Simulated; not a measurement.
**Two states of Zr2Ti3O2**

```xyz
7
Lattice="2.5493 4.1529 -0.0357 2.4370 -4.0862 0.0367 -0.0012 0.0543 -6.2309" Properties=species:S:1:pos:R:3 pbc="T T T"
O     2.6181    2.3018   -6.1131
O     2.5242   -2.0592   -6.1884
Zr    4.9456    0.1205   -3.1085
Ti    2.6772   -1.1999   -4.6810
Ti    2.6882    1.2494   -1.6781
Ti    2.3995   -1.4643   -1.6170
Zr    4.9672    0.0725   -0.1156
```

Single point with r2SCAN, with U_eff = 1.68 eV on Ti d (all-electron-ortho-atomic projectors). Cutoff 500 eV, PAW datasets, 4×4×3 (shifted by 0.5, 0.5, 0 steps) k mesh, cold filling (width 0.0312 eV).

State A: Ti4 up, Ti5 up, Ti6 up (collinear spin). State B: Ti4 down, Ti5 up, Ti6 down (collinear spin).

Task: Compare the two self-consistent states.

Result: State B is lower by 26.3 meV an atom at zero smearing.

| state | free energy (meV/atom) | largest moment in a small sphere (μB) | net moment (μB/cell) | gap on mesh (eV) | pressure (GPa) | largest force (eV/Å) |
| --- | --- | --- | --- | --- | --- | --- |
| A | 26.3 | 0.76 | 3.83 | metal | 9.5 | 3.01 |
| B | 0.0 | 0.83 | 1.91 | metal | 9.6 | 2.98 |

Origin: a cell with a point defect, so it need not be a known compound. Caveats: the k mesh is coarse if the cell is a metal; atoms or cell far from equilibrium.

Of two timed runs behind this (inputs of 7 atoms), the shorter took 3.9 min of wall time and the longer 4 min, on one thread (processor not recorded). The program was a development build.
